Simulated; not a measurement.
Calculation for ZnS (wurtzite type): DFT, PBE, PAW with the program's default frozen-core files, scalar-relativistic. This run: volume at 0.94 of the series' base cell.

The cell comes from a relaxation on PAW files under the same functional, begun from a prototype that needn't be the stable phase.

Command: `dft run input.yaml --threads 1 --pin off --max-ram 3072MiB --backend cpu --events-out ev --progress --plain --runs-dir out` It took 12 s on 1 thread of Intel(R) Xeon(R) Platinum 8375C CPU @ 2.90GHz (Ice Lake), with other jobs on the host, peak memory 0.39 GiB.

```yaml
crystal:
  lattice:
    - [3.7639260596, 0.0, 0.0]
    - [-1.8819630298, 3.2596555856, 0.0]
    - [0.0, 0.0, 6.1858745481]
  atoms:
    - { symbol: Zn, position: [0.3333333333, 0.6666666667, 0.0010819233] }
    - { symbol: Zn, position: [0.6666666667, 0.3333333333, 0.5010819233] }
    - { symbol: S, position: [0.3333333333, 0.6666666667, 0.3749180767] }
    - { symbol: S, position: [0.6666666667, 0.3333333333, 0.8749180767] }
kpoints:
  mp_grid: { grid: [10, 10, 6] }
scf:
  occupations: { method: fermi_dirac, width: 0.05 }
hamiltonian:
  xc: pbe
  pseudopotentials: { kind: paw }
output:
  forces: true
  stress: true
  eigenvalues: true
  populations: true
```

Output:

```
Engine: dft
Pseudopotentials: kind: paw
Pseudopotential: Zn, paw, valence charge 12, recommended cutoff 420 eV (normal), Zn.paw
Pseudopotential: S, paw, valence charge 6, recommended cutoff 420 eV (normal), S.paw
Functional definition: PBE
  parameter kappa = 0.804
  parameter beta = 0.06672455060314922
  exchange = pbe_x(kappa = kappa, mu = beta*pi^2/3)
  correlation = pbe_c(beta = beta)
Crystal: 4 atoms, lattice volume = 75.895 Å³
Basis set: ecut = 420 eV, 1509 PW (Γ), exchange–correlation on 54×54×90 points (8 copies of the dense FFT grid, shifted against one another)
Bands: 22, of which v1, the nominal top of the filled ones, is band 18 counted from 1 (17 counted from 0)
Symmetry: 12 space group operations
Space group: P63mc (ITA 186), of the structure as read, at distance tolerance 4.2e-5 Å
k-points: 56 of 600 (time reversal used)
Non-local potential: Zn, projectors of the file, l = 0: 2, l = 1: 2, l = 2: 3, l = 3: 1
Non-local potential: S, projectors of the file, l = 0: 2, l = 1: 2, l = 2: 2
PAW form: soft (Blöchl's): semilocal exchange-correlation on the pseudo side does not see the compensation charge
PAW one-centre angular grid: Zn, 590 points (default); XC on 64 Gauss nodes
PAW one-centre angular grid: S, 110 points (default); XC on 64 Gauss nodes
Initial density: superposition of atomic densities (neutral atoms: chi_scale 0, normalization atom), corrected by the library's trained network
Initial wavefunctions: pseudopotential atomic-orbital guess
Functional: x = pbe(κ = 0.804, μ = 0.2195149727645171), c = pbe(β = 0.06672455060314922)
SCF iter   1: F=—  HF=-8445.387142 eV  |F-HF|=—  |Δ(HF+E_count)|=         —  Δρ=5.04e-4  dr2=1.67e-4  ethr=1.77e-3  ⟨swp⟩=5.7  Hψ=5853  notcnv=0
preconditioner: auto → Resta (q_TF=auto, 2.409 Å⁻¹)  ε∞=6.6  [insulator: Δε(μ)=2.345 eV  Ē_g=10.814 eV  σ=0.050 eV  W_gap=1.00  n_scr=22 (ndim 8)  ℏωp=25.6 eV  f_vac=0.034  D(μ)=0.00/eV (n_scr^D=0)  ε∞_Penn≈6.6]
SCF iter   2: F=—  HF=-8445.387401 eV  |F-HF|=—  |Δ(HF+E_count)|=   2.59e-4  Δρ=4.47e-4  dr2=1.13e-4  ethr=4.65e-7  ⟨swp⟩=2.7  Hψ=2899  notcnv=0
SCF iter   3: F=—  HF=-8445.387482 eV  |F-HF|=—  |Δ(HF+E_count)|=   8.15e-5  Δρ=1.23e-4  dr2=1.18e-5  ethr=3.15e-7  ⟨swp⟩=2.0  Hψ=2128  notcnv=0
SCF iter   4: F=—  HF=-8445.387448 eV  |F-HF|=—  |Δ(HF+E_count)|=   3.46e-5  Δρ=7.16e-5  dr2=4.24e-6  ethr=3.28e-8  ⟨swp⟩=2.0  Hψ=2240  notcnv=0
SCF iter   5: F=—  HF=-8445.387447 eV  |F-HF|=—  |Δ(HF+E_count)|=   7.82e-7  Δρ=2.53e-5  dr2=4.14e-7  ethr=1.18e-8  ⟨swp⟩=2.0  Hψ=2076  notcnv=0
SCF iter   6: F=-8445.387447 eV  HF=-8445.387447 eV  |F-HF|=3.15e-9  |Δ(HF+E_count)|=   3.03e-7  Δρ=1.12e-5  dr2=7.25e-8  ethr=2.78e-10  ⟨swp⟩=5.0  Hψ=5592  notcnv=0
SCF 1 converged in 6 iterations: F = -8445.387447 eV  dr2 = 7.25e-8
  greatest PAW one-centre occupation: 0.983 electrons in one spin orbital (limit 2), on the Zn atom at site 0 (counted from 0), in its partial waves of l = 2
SCF converged after 6 iterations
Free energy (F): -8445.387447 eV
Harris-Foulkes:  -8445.387447 eV  (|F-HF|=3.15e-9)
Internal energy: -8445.387447 eV  (E = F + TS)
E sigma→0 (E₀):  -8445.387447 eV
Fermi energy:    7.540944 eV
--- Per-component energies (eV) ---
  E_band       = 23.899998
  E_kinetic    = 478.929669
  E_local      = -4036.662270  (includes V_loc(G=0)·N_el)
  E_nonlocal   = 1284.871486
  E_hartree    = 1690.271974
  E_xc         = -470.045932
  E_vxc        = -280.773832  (∫ρ·V_xc dr)
  E_paw        = -4856.164828  (= ΣΔE_a)
  E_vpaw       = -803.001346  (= ΣTr[D̂ρ^β])
  E_aug_tail   = -0.000726  (compensation charges beyond the density's cutoff)
  E_ewald      = -2536.586821
  E_smearing   = -0.000000  (= −TS)
  E_closure    = 0.000000  (closes the sum)
  Σ components = -8445.387447   (vs F -8445.387447, Δ=0.00e0)
--- Forces (eV/Å), atoms counted from 1 ---
  atom   1  Zn     0.00000000    -0.00000000     0.00421573
  atom   2  Zn     0.00000000     0.00000000     0.00421573
  atom   3  S      0.00000000    -0.00000000    -0.00423653
  atom   4  S      0.00000000     0.00000000    -0.00423653
  max |Σ_I F_I| component: 4.16e-5 eV/Å
--- Stress (GPa, compression-positive) ---
        4.915819      -0.000000       0.000000
        0.000000       4.915819       0.000000
        0.000000      -0.000000       4.871644
  P = ⅓ Tr σ = 4.9011 GPa (49.011 kbar)
--- Band table (eV; the first three rows and the last of 56) ---
  k-point 0: bands = ["-7.1264", "-6.1244", "-0.1819", "-0.1637", "-0.1637", "-0.0746", "-0.0746", "0.3202", "0.3202", "0.4050", "0.4050", "0.5455", "0.7542", "5.3832", "5.3832", "6.2304", "6.3270", "6.3270", "8.6767", "9.4990", "12.5903", "12.5903"]
  k-point 1: bands = ["-7.0695", "-6.2047", "-0.1875", "-0.1598", "-0.1598", "-0.0827", "-0.0827", "0.1820", "0.3275", "0.3275", "0.4011", "0.4011", "1.3577", "5.4411", "5.4411", "5.6438", "6.2575", "6.2575", "9.1848", "9.5696", "12.6299", "12.6299"]
  k-point 2: bands = ["-6.9082", "-6.4122", "-0.1939", "-0.1476", "-0.1476", "-0.1033", "-0.1033", "-0.0647", "0.3462", "0.3462", "0.3888", "0.3888", "2.2760", "4.5349", "5.6028", "5.6028", "6.0730", "6.0730", "9.7646", "9.8761", "12.5593", "12.7737"]
  k-point 55: bands = ["-5.8684", "-5.8684", "-0.0600", "-0.0600", "0.0130", "0.0130", "0.2056", "0.2056", "0.3360", "0.3360", "0.6902", "0.6902", "1.4528", "1.4528", "3.2191", "3.2191", "4.8635", "4.8635", "10.8205", "10.8205", "12.6644", "12.6644"]
--- Löwdin populations: 4 sites ---
  site symbol       q [e]
     0     Zn     10.7083
     1     Zn     10.7083
     2      S      7.0916
     3      S      7.0916
  spilling = 0.011117 (of n_electrons = 36.000000)
```

populations.tsv:

```
# site	symbol	l	j	q
# orbitals = lowdin
# n_electrons = 36.000000
# spilling = 0.011117
0	Zn	0_4S	-	0.735871
0	Zn	2_3D	-	9.972444
1	Zn	0_4S	-	0.735871
1	Zn	2_3D	-	9.972444
2	S	0_3S	-	1.846931
2	S	1_3P	-	5.244645
3	S	0_3S	-	1.846931
3	S	1_3P	-	5.244645
```

Next run (volume at 0.94 of the series' base cell, level accurate), as changes to the input before:

```diff
   xc: pbe
-  pseudopotentials: { kind: paw }
+  pseudopotentials: { kind: paw, level: accurate }
 output:
   eigenvalues: true
-  populations: true
+  write_density: true
+  write_potential: true
+  elf: true
+  volumetric_format: npy
```

Command: `dft run input.yaml --threads 1 --pin off --max-ram 3072MiB --backend cpu --events-out ev --progress --plain --runs-dir out` It took 55 s on 1 thread of Intel(R) Xeon(R) Platinum 8375C CPU @ 2.90GHz (Ice Lake), with other jobs on the host, peak memory 0.59 GiB.

Results part of the output:

```
Warning: S: the frozen core of the record relaxes in the run; the density that this induces, of no net charge, counts in the energy, the forces and the stress and is in none of the fields that output.write_density writes, but for the moments of the core's response to a field; where the core is relaxed in the converged state, core_induced_density.tsv beside their files holds, by atom and radius, th
SCF 1 converged in 8 iterations: F = -16773.596043 eV  dr2 = 7.26e-8
  greatest PAW one-centre occupation: 0.999 electrons in one spin orbital (limit 2), on the Zn atom at site 0 (counted from 0), in its partial waves of l = 0
SCF converged after 8 iterations
Free energy (F): -16773.596043 eV
Harris-Foulkes:  -16773.596043 eV  (|F-HF|=1.58e-7)
Internal energy: -16773.596043 eV  (E = F + TS)
E sigma→0 (E₀):  -16773.596043 eV
Fermi energy:    8.688724 eV
--- Per-component energies (eV) ---
  E_band       = -1264.915408
  E_kinetic    = 1301.397165
  E_local      = -14986.128720  (includes V_loc(G=0)·N_el)
  E_nonlocal   = 1992.307753
  E_hartree    = 5909.469434
  E_xc         = -517.407909
  E_vxc        = -543.991135  (∫ρ·V_xc dr)
  E_paw        = -4562.460102  (= ΣΔE_a, less E_core_relax)
  E_vpaw       = -847.440036  (= ΣTr[D̂ρ^β], less what the cores' own moments, if any, meet on the grid)
  E_core_relax = -0.000739  (the energy of the cores' relaxation)
  E_aug_tail   = 0.000115  (compensation charges beyond the density's cutoff)
  E_ewald      = -5910.773042
  E_smearing   = -0.000000  (= −TS)
  E_closure    = 0.000000  (closes the sum)
  Σ components = -16773.596043   (vs F -16773.596043, Δ=0.00e0)
--- Forces (eV/Å), atoms counted from 1 ---
  atom   1  Zn     0.00000000    -0.00000000     0.00408081
  atom   2  Zn     0.00000000     0.00000000     0.00408081
  atom   3  S      0.00000000    -0.00000000    -0.00410964
  atom   4  S      0.00000000     0.00000000    -0.00410964
  max |Σ_I F_I| component: 5.77e-5 eV/Å
--- Stress (GPa, compression-positive) ---
        4.924911      -0.000000       0.000000
        0.000000       4.924911      -0.000000
        0.000000       0.000000       4.880249
  P = ⅓ Tr σ = 4.9100 GPa (49.100 kbar)
--- Band table (eV; the first three rows and the last of 56) ---
  k-point 0: bands = ["-117.5069", "-117.5069", "-71.6740", "-71.6740", "-71.6739", "-71.6739", "-71.6732", "-71.6730", "-5.9772", "-4.9759", "0.9647", "0.9830", "0.9830", "1.0720", "1.0720", "1.4656", "1.4656", "1.5506", "1.5506", "1.6927", "1.9033", "6.5306", "6.5306", "7.3767", "7.4732", "7.4732", "9.8260", "10.6483", "13.7398", "13.7398", "13.9710", "15.1453"]
  k-point 1: bands = ["-117.5069", "-117.5069", "-71.6740", "-71.6740", "-71.6739", "-71.6739", "-71.6732", "-71.6730", "-5.9203", "-5.0562", "0.9591", "0.9869", "0.9869", "1.0638", "1.0638", "1.3296", "1.4729", "1.4729", "1.5466", "1.5466", "2.5061", "6.5885", "6.5885", "6.7904", "7.4039", "7.4039", "10.3340", "10.7190", "13.7793", "13.7793", "13.7967", "14.9701"]
  k-point 2: bands = ["-117.5069", "-117.5069", "-71.6740", "-71.6740", "-71.6739", "-71.6739", "-71.6732", "-71.6731", "-5.7590", "-5.2635", "0.9529", "0.9990", "0.9990", "1.0433", "1.0433", "1.0825", "1.4917", "1.4917", "1.5343", "1.5343", "3.4240", "5.6820", "6.7500", "6.7500", "7.2196", "7.2196", "10.9142", "11.0255", "13.7093", "13.9230", "13.9230", "14.5854"]
  k-point 55: bands = ["-117.5069", "-117.5069", "-71.6741", "-71.6741", "-71.6741", "-71.6741", "-71.6731", "-71.6731", "-4.7202", "-4.7202", "1.0866", "1.0866", "1.1595", "1.1595", "1.3520", "1.3520", "1.4818", "1.4818", "1.8367", "1.8367", "2.6013", "2.6013", "4.3677", "4.3677", "6.0116", "6.0116", "11.9692", "11.9692", "13.8128", "13.8128", "14.8502", "14.8502"]
```

Next run (shape and atoms relaxed at 0.88 of the base cell's volume), as changes to the input before:

```diff
   lattice:
-    - [3.7639260596, 0.0, 0.0]
-    - [-1.8819630298, 3.2596555856, 0.0]
-    - [0.0, 0.0, 6.1858745481]
+    - [3.6847785227, 0.0, 0.0]
+    - [-1.8423892614, 3.191111808, 0.0]
+    - [0.0, 0.0, 6.0424812962]
   atoms:
-    - { symbol: Zn, position: [0.3333333333, 0.6666666667, 0.0010819233] }
-    - { symbol: Zn, position: [0.6666666667, 0.3333333333, 0.5010819233] }
-    - { symbol: S, position: [0.3333333333, 0.6666666667, 0.3749180767] }
-    - { symbol: S, position: [0.6666666667, 0.3333333333, 0.8749180767] }
+    - { symbol: Zn, position: [0.3333333333, 0.6666666667, 0.0007270294] }
+    - { symbol: Zn, position: [0.6666666667, 0.3333333333, 0.5007270294] }
+    - { symbol: S, position: [0.3333333333, 0.6666666667, 0.3752729706] }
+    - { symbol: S, position: [0.6666666667, 0.3333333333, 0.8752729706] }
 kpoints:
   xc: pbe
-  pseudopotentials: { kind: paw, level: accurate }
+  pseudopotentials: { kind: paw }
 output:
   stress: true
-  eigenvalues: true
-  write_density: true
-  write_potential: true
-  elf: true
-  volumetric_format: npy
+relax:
+  f_tol: 0.005
+  max_steps: 30
+  cell: { stress_tol: 0.06, fix: [volume] }
```

Results part of the output:

```
basis re-selected at this cell: Δ(F+E_penalty+E_count) = +3.752e-7 eV, ΔP = -0.000 GPa vs the last step (what re-selecting the basis moved, of the pressure what is left beyond the Pulay correction that the steps carried, after the strain that the cell walked since its last selection, with what the two solves' SCF thresholds leave and, on support functions, any second-order correction that the steps lacked; it is no measure of the basis error at this ecutwfc). This SCF's stress stands 2.40e-2 GPa from its target on what of the cell is left free (relax.cell.stress_tol is 6.00e-2 GPa) and its largest allowed force component is 2.22e-3 eV/Å (relax.f_tol is 5.00e-3 eV/Å): within both
SCF converged after 6 iterations
Free energy (F): -8445.142002 eV
Harris-Foulkes:  -8445.142002 eV  (|F-HF|=0.00e0)
Internal energy: -8445.142002 eV  (E = F + TS)
E sigma→0 (E₀):  -8445.142002 eV
Fermi energy:    8.622748 eV
--- Per-component energies (eV) ---
  E_band       = 47.931630
  E_kinetic    = 482.813404
  E_local      = -3948.679635  (includes V_loc(G=0)·N_el)
  E_nonlocal   = 1283.693429
  E_hartree    = 1656.747830
  E_xc         = -472.159629
  E_vxc        = -283.593921  (∫ρ·V_xc dr)
  E_paw        = -4854.442182  (= ΣΔE_a)
  E_vpaw       = -799.796581  (= ΣTr[D̂ρ^β])
  E_aug_tail   = -0.000729  (compensation charges beyond the density's cutoff)
  E_ewald      = -2593.114492
  E_smearing   = -0.000000  (= −TS)
  E_closure    = 0.000000  (closes the sum)
  Σ components = -8445.142002   (vs F -8445.142002, Δ=0.00e0)
--- Forces (eV/Å), atoms counted from 1 ---
  atom   1  Zn    -0.00000000     0.00000000    -0.00222183
  atom   2  Zn     0.00000000    -0.00000000    -0.00222183
  atom   3  S     -0.00000000     0.00000000     0.00222224
  atom   4  S      0.00000000    -0.00000000     0.00222224
  max |Σ_I F_I| component: 8.13e-7 eV/Å
--- Stress (GPa, compression-positive) ---
       11.697794      -0.000000       0.000000
       -0.000000      11.697794       0.000000
        0.000000       0.000000      11.733806
  P = ⅓ Tr σ = 11.7098 GPa (117.098 kbar)
--- Relaxed structure (4 steps of the walk, 4 accepted, 1 SCFs on fresh bases) ---
  F+E_penalty+E_count = -8445.14200242 eV   max|allowed force component| = 2.222e-3 eV/Å   (the final SCF, on the basis selected at the relaxed cell)
  cell:  # Å, volume = 71.0508 Å³
    - [3.6782629023053794, 2.8816525881871786e-11, 5.2259125650349944e-33]
    - [-1.8391314511776455, 3.185469115179929, 9.730387485455917e-34]
    - [8.569708799310667e-33, 6.790206425683316e-33, 6.063907380014968]
  atoms:
    - { symbol: Zn, position: [0.33333333333333337, 0.6666666666666667, 0.0016974233492524035] }
    - { symbol: Zn, position: [0.6666666666666667, 0.33333333333333337, 0.5016974233492524] }
    - { symbol: S, position: [0.33333333333333337, 0.6666666666666667, 0.3743025766507477] }
    - { symbol: S, position: [0.6666666666666667, 0.33333333333333337, 0.8743025766507476] }
```

Next run (volume at 0.88 of the series' base cell), as changes to the input before:

```diff
   lattice:
-    - [3.6847785227, 0.0, 0.0]
-    - [-1.8423892614, 3.191111808, 0.0]
-    - [0.0, 0.0, 6.0424812962]
+    - [3.6782629023, 0.0, 0.0]
+    - [-1.8391314512, 3.1854691152, 0.0]
+    - [0.0, 0.0, 6.06390738]
   atoms:
-    - { symbol: Zn, position: [0.3333333333, 0.6666666667, 0.0007270294] }
-    - { symbol: Zn, position: [0.6666666667, 0.3333333333, 0.5007270294] }
-    - { symbol: S, position: [0.3333333333, 0.6666666667, 0.3752729706] }
-    - { symbol: S, position: [0.6666666667, 0.3333333333, 0.8752729706] }
+    - { symbol: Zn, position: [0.3333333333, 0.6666666667, 0.0016974233] }
+    - { symbol: Zn, position: [0.6666666667, 0.3333333333, 0.5016974233] }
+    - { symbol: S, position: [0.3333333333, 0.6666666667, 0.3743025767] }
+    - { symbol: S, position: [0.6666666667, 0.3333333333, 0.8743025767] }
 kpoints:
   stress: true
-relax:
-  f_tol: 0.005
-  max_steps: 30
-  cell: { stress_tol: 0.06, fix: [volume] }
+  eigenvalues: true
+  populations: true
+  write_density: true
+  write_potential: true
+  elf: true
+  volumetric_format: npy
```

Results part of the output:

```
SCF 1 converged in 6 iterations: F = -8445.142002 eV  dr2 = 7.53e-8
  greatest PAW one-centre occupation: 0.982 electrons in one spin orbital (limit 2), on the Zn atom at site 1 (counted from 0), in its partial waves of l = 2
SCF converged after 6 iterations
Free energy (F): -8445.142002 eV
Harris-Foulkes:  -8445.142002 eV  (|F-HF|=1.31e-7)
Internal energy: -8445.142002 eV  (E = F + TS)
E sigma→0 (E₀):  -8445.142002 eV
Fermi energy:    8.622616 eV
--- Per-component energies (eV) ---
  E_band       = 47.926724
  E_kinetic    = 482.813044
  E_local      = -3948.683562  (includes V_loc(G=0)·N_el)
  E_nonlocal   = 1283.695523
  E_hartree    = 1656.751088
  E_xc         = -472.159364
  E_vxc        = -283.593576  (∫ρ·V_xc dr)
  E_paw        = -4854.443510  (= ΣΔE_a)
  E_vpaw       = -799.795678  (= ΣTr[D̂ρ^β])
  E_aug_tail   = -0.000729  (compensation charges beyond the density's cutoff)
  E_ewald      = -2593.114492
  E_smearing   = -0.000000  (= −TS)
  E_closure    = 0.000000  (closes the sum)
  Σ components = -8445.142002   (vs F -8445.142002, Δ=0.00e0)
--- Forces (eV/Å), atoms counted from 1 ---
  atom   1  Zn    -0.00000000     0.00000000    -0.00225374
  atom   2  Zn     0.00000000    -0.00000000    -0.00225374
  atom   3  S      0.00000000     0.00000000     0.00223943
  atom   4  S     -0.00000000    -0.00000000     0.00223943
  max |Σ_I F_I| component: 2.86e-5 eV/Å
--- Stress (GPa, compression-positive) ---
       11.698194      -0.000000       0.000000
       -0.000000      11.698194       0.000000
        0.000000      -0.000000      11.734654
  P = ⅓ Tr σ = 11.7103 GPa (117.103 kbar)
--- Band table (eV; the first three rows and the last of 56) ---
  k-point 0: bands = ["-6.7084", "-5.5785", "0.4273", "0.4587", "0.4587", "0.5608", "0.5608", "1.0138", "1.0138", "1.0948", "1.1136", "1.1136", "1.3596", "6.2191", "6.2191", "7.1371", "7.2664", "7.2664", "9.9080", "10.5711", "13.4681", "13.4681"]
  k-point 1: bands = ["-6.6454", "-5.6710", "0.4183", "0.4632", "0.4632", "0.5513", "0.5513", "0.7430", "1.0224", "1.0224", "1.1090", "1.1090", "1.9756", "6.2830", "6.2830", "6.5323", "7.1888", "7.1888", "10.4206", "10.6429", "13.4986", "13.5080"]
  k-point 2: bands = ["-6.4659", "-5.9080", "0.4024", "0.4769", "0.4769", "0.5044", "0.5276", "0.5276", "1.0445", "1.0445", "1.0947", "1.0947", "2.9503", "5.3612", "6.4614", "6.4614", "6.9828", "6.9828", "10.8472", "11.0887", "13.4956", "13.6561"]
  k-point 55: bands = ["-5.2807", "-5.2807", "0.5381", "0.5381", "0.6405", "0.6405", "0.8652", "0.8652", "1.0307", "1.0307", "1.4379", "1.4379", "2.0794", "2.0794", "3.8354", "3.8354", "5.6162", "5.6162", "11.7890", "11.7890", "13.5456", "13.5456"]
--- Löwdin populations: 4 sites ---
  site symbol       q [e]
     0     Zn     10.6907
     1     Zn     10.6907
     2      S      7.1010
     3      S      7.1010
  spilling = 0.011576 (of n_electrons = 36.000000)
```
